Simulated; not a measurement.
Calculated core-level photoemission for Na4BeAlSi4ClO12

Cell: an entry of the Crystallography Open Database (COD), its atoms then relaxed with PBE in this cell; a hole's nearest image is 7.6 Å away.

```cif
data_Na4BeAlSi4ClO12
_symmetry_space_group_name_H-M 'I-4'
_symmetry_Int_Tables_number 82
_cell_length_a 8.6400
_cell_length_b 8.6400
_cell_length_c 8.8730
_cell_angle_alpha 90.000
_cell_angle_beta 90.000
_cell_angle_gamma 90.000
loop_
_atom_site_label
_atom_site_type_symbol
_atom_site_symmetry_multiplicity
_atom_site_Wyckoff_symbol
_atom_site_fract_x
_atom_site_fract_y
_atom_site_fract_z
Na1 Na 8 g 0.1519 0.1960 0.1795
Be5 Be 2 c 0.0000 0.5000 0.2500
Al6 Al 2 d 0.5000 0.0000 0.2500
Si7 Si 8 g 0.0142 0.2538 0.4958
Cl11 Cl 2 a 0.0000 0.0000 0.0000
O12 O 8 g 0.1509 0.1327 0.4379
O16 O 8 g 0.3476 0.0412 0.6495
O20 O 8 g 0.4185 0.1470 0.1372
```

One atom of each set is listed; the run and its k-mesh use a cell of 23 atoms with edges of 7.55, 7.55, 7.55 Å.

Computed with an electronic-structure code: DFT, PBE, plane waves and PAW, scalar-relativistic, 420 eV cutoff, Γ-centred 3×3×3 k-points, fixed occupations.

Each value is a total-energy difference between the cell with one core hole and the ground state (ΔSCF), counted from the top of the valence band. The cell with the hole is spin-polarised, as the shell with the hole is left with one unpaired spin. The periodic images are corrected with the calculated ε∞ = 2.34, 2.34, 2.35.

Simulated O 1s line (Gaussians of 0.7 eV width, one component a site), energies from the lowest component:

(shift (eV), height): (-1.5, 0), (-1.3, 0), (-1.1, 0), (-0.9, 1), (-0.7, 5), (-0.5, 20), (-0.3, 51), (-0.1, 82), (0.1, 91), (0.3, 86), (0.5, 91), (0.7, 100), (0.9, 100), (1.1, 99), (1.3, 94), (1.5, 69), (1.7, 34), (1.9, 11), (2.1, 2), (2.3, 0), (2.5, 0), (2.7, 0), (2.9, 0)

Task: Which site gives which component? Order them by binding energy, lowest first.
A. atom 20: 1 Si at 1.63 Å, 1 Al at 1.76 Å, angle 132°; also 1 Na at 2.37 Å
B. atom 16: 1 Si at 1.60 Å, 1 Be at 1.63 Å, angle 142°; also 2 Na at 2.29–2.61 Å
C. atom 12: 2 Si at 1.66 Å, angle 139°; also 2 Na at 2.36–3.11 Å

Result: B (0.00 eV), A (0.69 eV), C (1.30 eV).

The program doubts some values: the cell is too small to check the potential alignment. Shifts between sites are good to a few tenths of an eV; absolute PBE values can be off by an eV or more. Multiplets, satellites and widths aren't calculated.

The run took 6.2 min of wall time (6.2 min of CPU time) and 1.1 GiB at its peak, on 1 thread of Intel Xeon Platinum 8559C (Emerald Rapids) (x86_64; 4 cores open to the job, memory cap 3.0 GiB, no GPU), a shared host with a load of 0.3 a core.
